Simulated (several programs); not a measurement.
CdBr2 (fluorite) from semi-empirical methods to plane-wave DFT

CdBr2 (fluorite), relaxed with r2SCAN in the unnamed code, was computed with several methods. Space group Fm-3m (No. 225), cubic; conventional cell a = 6.941 Å, 27.86 Å³ an atom. Around Cd lie 8 Br at 3.01 Å; around Br lie 4 Cd at 3.01 Å. The structure was generated, not taken from experiment, and needn't be the ground state; spin polarisation is off.

```yaml
crystal:
  lattice:
    - [0.00000, 3.47043, 3.47043]
    - [3.47043, 0.00000, 3.47043]
    - [3.47043, 3.47043, 0.00000]
  atoms:
    - { symbol: Cd, position: [0.00000, 0.00000, 0.00000] }
    - { symbol: Br, position: [0.25000, 0.25000, 0.25000] }
    - { symbol: Br, position: [0.75000, 0.75000, 0.75000] }
```

Gaps and times are for a single point on this cell; volume and bulk modulus come from each method's own relaxation or energy curve at fixed shape. Times are rough, from shared hosts (Arm Neoverse V1; NVIDIA H100 80GB HBM3), and each method has its own mesh and cell size. A dagger marks a closed or tiny gap in a crystal that DFT finds insulating: a failure of the method or a wrong SCF state. A star marks a curve whose lowest point is an end point. PM6 (MOPAC), PM7 (MOPAC), GFN1-xTB (tblite), GFN2-xTB (tblite) treat a cluster of cells at its zone centre, which samples few k points: where these miss a band edge, the gap comes out too large for that reason alone. Gaps from k meshes are read at a limited set of points (mesh, symmetry points, PBE's band edges), so each method's own least gap may be somewhat smaller. xTB and the PM methods were fitted mostly to molecules, and can miss a solid's gap by electronvolts. Minimal bases can be far off for gaps. Times of the plane-wave ladder aren't listed, since it ran on unlike processors and cards. GLLB-SC's gap includes the derivative discontinuity. G0W0 is at finite bands, cutoff and mesh. d marks a direct gap, i an indirect one (no mark: not told apart), a dash a value that wasn't computed or didn't pass its checks.

```csv
method,kind,gap (eV),own volume (Å³/atom),bulk modulus (GPa),atoms computed,processor time
light PBE (260 eV and a coarse mesh),light plane-wave,0.28 i,–,–,3,0.81 s
PBE,semilocal,0.31 i,28.70,39,3,–
PBE/single zeta (GPAW),small basis,0.19 i,–,–,3,–
GFN1-xTB (tblite),tight binding,0.00†,28.26,40,cluster,–
r2SCAN,semilocal,0.93 i,27.86,45,3,–
PBE/SZV (CP2K),small basis,0.08 i,30.89*,36*,3,–
GFN2-xTB (tblite),tight binding,3.34,29.85,39,cluster,–
G0W0@r2SCAN (180 eV screening cutoff),many-body,1.76,–,–,3,–
PM7 (MOPAC),semi-empirical,5.87,26.27,96,cluster,–
PBE/DZVP (CP2K),small basis,0.35 i,29.20,38,3,–
G0W0@PBE (260 eV screening cutoff),many-body,1.35,–,–,3,–
GLLB-SC (GPAW),model potential,1.34,–,–,3,–
PM6 (MOPAC),semi-empirical,2.02,–,–,cluster,–
```

Against r2SCAN (0.93 eV) and with closed or daggered gaps left aside, the nearest gap at the points sampled is that of GLLB-SC (GPAW) (+0.41 eV) and the farthest that of PM7 (MOPAC) (+4.94 eV). r2SCAN is only a yardstick of convenience: semilocal gaps usually lie below measured ones, which GLLB-SC and hybrids aim to mend.

Volumes against r2SCAN's: PBE +3.0 %, GFN1-xTB (tblite) +1.4 %, GFN2-xTB (tblite) +7.1 %, PM7 (MOPAC) -5.7 %, PBE/DZVP (CP2K) +4.8 %.

Spin-orbit coupling is left out.
